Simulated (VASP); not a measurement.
Here is a VASP 6.6.1 calculation.

The input INCAR:

```
PREC = Accurate ; ENCUT = 520
EDIFF = 1E-6 ; ISMEAR = 0
SIGMA = 0.01 ; LREAL = False
LASPH = True ; NELM = 100
ALGO = Fast ; ISIF = 2
LWAVE = False ; LCHARG = True
GGA = CA ; LELF = True
LVHAR = True ; NBANDS = 26
```

The input KPOINTS:

```
regular mesh
0
Gamma
  8 6 8
```

File POSCAR:

```
GaSb
1.0
    4.2690885202      0.0000000000      0.0000000000
    0.0000000000      6.0374028843      0.0000000000
    0.0000000000      0.0000000000      4.2867917896
Ga Sb
2 2
Direct
    0.0000000000      0.0000000000      0.0000000000
    0.5000000000      0.5000000000      0.5000000000
    0.0000000000      0.2500000000      0.5000000000
    0.5000000000      0.7500000000      0.0000000000
```

Potentials or basis: VASP PAW LDA potentials, release 64 (Ga_d, Sb).

Run with:

```console
$ cat potpaw_LDA.64/Ga_d/POTCAR potpaw_LDA.64/Sb/POTCAR > POTCAR
$ mpirun -np 1 vasp_std > vasp.out
```

Q: Predict the largest force.

A: 0.032 eV/Å.

Q: Predict the pressure.

A: 0.2 GPa.

Q: Predict the band gap on the k mesh.

A: 0.13 eV.

Stress tensor (GPa, compression positive):
```
 0.49  0.00  0.00
 0.00  0.25  0.00
 0.00  0.00 -0.03
```

Caveat: spin-orbit coupling is left out, which moves the levels of the heavy elements. A hybrid or GW would open this gap; LDA tends to underestimate it.

The LDA single point behind this (4 atoms in its input) took 2.5 min of wall time on one MPI rank of Intel Xeon Platinum 8488C (Sapphire Rapids). The host was shared with other jobs.
